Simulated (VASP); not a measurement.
A run of VASP 6.6.1:

The input INCAR:

```
SYSTEM = MoSe2
ALGO     = Fast           ! electronic algorithm
DIPOL    = 0.5 0.5 0.316
EDIFF    = 1E-6           ! SCF threshold, eV
ENCUT    = 520            ! plane-wave cutoff, eV
GGA      = PE             ! functional
IDIPOL   = 3            
ISIF     = 2              ! what is computed and relaxed
ISMEAR   = 0              ! smearing method
LASPH    = .True.         ! aspherical terms in the spheres
LCHARG   = .False.        ! write CHGCAR
LDIPOL   = .True.       
LREAL    = .False.        ! projectors in reciprocal space
LWAVE    = .False.        ! write WAVECAR
NBANDS   = 35             ! bands
NELM     = 100            ! most SCF steps
PREC     = Accurate       ! precision mode
SIGMA    = 0.01           ! smearing width, eV
```

KPOINTS

```
k-points
0
Gamma
  6 6 1
  0 0 0
```

Contents of POSCAR:

```
MoSe2
1.0
    3.3025819745      0.0000000000      0.0000000000
   -1.6512909872      2.8601198880      0.0000000000
    0.0000000000      0.0000000000     44.2954452752
Mo Se
2 4
Direct
    0.3333333333      0.6666666667      0.2353649890
    0.0000000000      0.0000000000      0.3967541787
    0.6666666667      0.3333333333      0.2728072842
    0.6666666667      0.3333333333      0.1979467665
    0.6666666667      0.3333333333      0.4341724012
    0.6666666667      0.3333333333      0.3593118835
```

Potentials or basis: VASP PAW PBE potentials, release 64 (Mo_sv, Se).

Launch:

```bash
$ cat potpaw_PBE.64/Mo_sv/POTCAR potpaw_PBE.64/Se/POTCAR > POTCAR
$ mpirun -np 1 vasp_std > vasp.out
```

Hardware: 1 thread of Intel(R) Xeon(R) 6975P-C (Granite Rapids), with other jobs on the host.

Q: How long does it take, and how much memory?

A: It took 2.2 min on 1 thread of Intel(R) Xeon(R) 6975P-C (Granite Rapids), with other jobs on the host, peak memory 0.57 GiB. Counts: scf iterations 23, k points 7.
